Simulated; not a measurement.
## BaPtSb-type AcIrSi

Method: PBEsol, scalar-relativistic; no spin polarisation; PAW, 600 eV, Γ-centred 8×8×8 mesh, 0.05 eV Gaussian smearing; PAW files: the program's generated set soft_2.

```cif
data_structure
_symmetry_space_group_name_H-M 'P-6m2'
_symmetry_Int_Tables_number 187
_cell_length_a 4.1449
_cell_length_b 4.1449
_cell_length_c 4.5900
_cell_angle_alpha 90.000
_cell_angle_beta 90.000
_cell_angle_gamma 120.000
_cell_volume 68.29
loop_
_atom_site_label
_atom_site_type_symbol
_atom_site_symmetry_multiplicity
_atom_site_Wyckoff_symbol
_atom_site_fract_x
_atom_site_fract_y
_atom_site_fract_z
_atom_site_occupancy
Ac1 Ac 1 a 0.00000 0.00000 0.00000 1
Ir1 Ir 1 f 0.66667 0.33333 0.50000 1
Si1 Si 1 d 0.33333 0.66667 0.50000 1
```

The cell came from substitution into a structure type; whether the compound takes it is for experiment to say.

The cell above was scaled in volume, and shape and atoms were relaxed at each volume within its symmetry. Energies are counted from the cell above.

```csv
V (Å³/atom),ΔE (meV/atom),P from the stress (GPa)
21.854,13.65,4.93
22.309,3.31,2.36
22.765,0.00,0.01
23.220,3.04,-2.12
23.675,11.83,-4.04
```

Do the energies and the pressures agree? Compare −ΔE/ΔV between neighbouring points (1 meV/Å³ = 0.1602 GPa) with the mean of their pressures.

```json
{"interval (Å³/atom)": "21.85 to 22.31", "−ΔE/ΔV (GPa)": "3.6", "mean P (GPa)": "3.6"}
{"interval (Å³/atom)": "22.31 to 22.76", "−ΔE/ΔV (GPa)": "1.2", "mean P (GPa)": "1.2"}
{"interval (Å³/atom)": "22.76 to 23.22", "−ΔE/ΔV (GPa)": "-1.1", "mean P (GPa)": "-1.1"}
{"interval (Å³/atom)": "23.22 to 23.68", "−ΔE/ΔV (GPa)": "-3.1", "mean P (GPa)": "-3.1"}
```
They differ by 0.02 GPa at most.

What do the two routes give for V0, B0 and B0′?

A third-order Birch–Murnaghan fit of the energies: V0 = 22.77 Å³/atom, B0 = 112 GPa, B0′ = 4.0. A polynomial of P in ln V, with B = −dP/d ln V at P = 0: V0 = 22.77 Å³/atom, B0 = 112 GPa, B0′ = 3.9.

B0·V0 = 111.6 GPa × 22.77 Å³ = 15.86 eV/atom sets the scale: near the minimum ΔE ≈ ½ B0 V0 x², with x = V/V0 − 1, and a pressure of 1.1 GPa squeezes the volume by about 1 %. At the ends of the curve: x = −4.0 % predicts 12.7 meV/atom and the run gives 13.6; x = +4.0 % predicts 12.6 meV/atom and the run gives 11.8. The lopsidedness is anharmonic: atoms resist being pushed together more than being pulled apart.

For elements this heavy, spin–orbit coupling would shift levels and gaps; it isn't included here. The run is a metal.

Wall-clock times with 3 atoms in the input, where recorded: PBEsol fixed-volume relaxation (4 runs), 15 to 18 s each; PBEsol single point, 31 s. They ran on 4 threads of Arm Neoverse V1. Launch command: `dft run input.yaml --threads 4 --pin off --max-ram 4096MiB --backend cpu --events-out ev --progress --plain --runs-dir out`. Each time covers all that its run computed. The hosts were shared, so the times are rough. The program was a development build.
